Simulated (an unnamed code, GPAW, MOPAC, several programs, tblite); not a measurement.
**What each method gives for MoOTe (Janus 1T monolayer)**

A free-standing Janus 1T monolayer of MoOTe, relaxed with r2SCAN in the unnamed code, was computed with several methods. In-plane lattice: a = 3.229 Å, b = 3.229 Å, γ = 120.0°; thickness between the outer nuclei 2.91 Å. Around Mo lie 3 O at 2.07 Å and 3 Te at 2.74 Å; around O lie 3 Mo at 2.07 Å; around Te lie 3 Mo at 2.74 Å and 6 Te at 3.23 Å. No spin polarisation. The prototype was imposed, so other structures may be more stable.

```cif
data_structure
_symmetry_space_group_name_H-M 'P 1'
_symmetry_Int_Tables_number 1
_cell_length_a 3.2288
_cell_length_b 3.2288
_cell_length_c 29.9732
_cell_angle_alpha 90.000
_cell_angle_beta 90.000
_cell_angle_gamma 120.000
_cell_volume 270.61
loop_
_atom_site_label
_atom_site_type_symbol
_atom_site_fract_x
_atom_site_fract_y
_atom_site_fract_z
_atom_site_occupancy
Mo1 Mo 0.00000 0.00000 0.31253 1
O1 O 0.33333 0.66667 0.34267 1
Te1 Te 0.66667 0.33333 0.24561 1
```
The sheet repeats along a and b alone.

Gaps and times are for a single point on this cell. Times are rough, from shared hosts (Arm Neoverse V1), and each method has its own mesh and cell size. PM7 (MOPAC) and PM6 (MOPAC): levels, charges or heat of formation failed a check of plausibility, so no values are given. PM6 (MOPAC), PM7 (MOPAC), GFN1-xTB (tblite), GFN2-xTB (tblite) treat a cluster of cells at its zone centre, which samples few k points: where these miss a band edge, the gap comes out too large for that reason alone. Gaps from k meshes are read at a limited set of points (mesh, symmetry points, PBE's band edges), so each method's own least gap may be somewhat smaller. xTB and the PM methods were fitted mostly to molecules, and can miss a solid's gap by electronvolts. Minimal bases can be far off for gaps. d marks a direct gap, i an indirect one (no mark: not told apart), a dash a value that wasn't computed or didn't pass its checks.

```tsv
method	kind	gap (eV)	atoms computed	processor time
GFN1-xTB (tblite)	tight binding	0	27	–
GFN2-xTB (tblite)	tight binding	0	27	–
PM7 (MOPAC)	semi-empirical	–	27	–
PM6 (MOPAC)	semi-empirical	–	27	–
light PBE (260 eV and a coarse mesh)	light plane-wave	overlap 0.18	3	4 s
PBE/single zeta (GPAW)	small basis	overlap 0.45	3	–
PBE	semilocal	overlap 0.21	3	15 s
r2SCAN	semilocal	overlap 0.21	3	39 s
```

With PBE and r2SCAN the bands overlap or touch, or nearly. Semilocal functionals can close a real gap, so this doesn't show a metal; small gaps of other methods may in turn close between the points read or with spin-orbit coupling, and the solid may be a semimetal.

Spin-orbit coupling is left out, which matters wherever the heavy atoms make up the band edges.
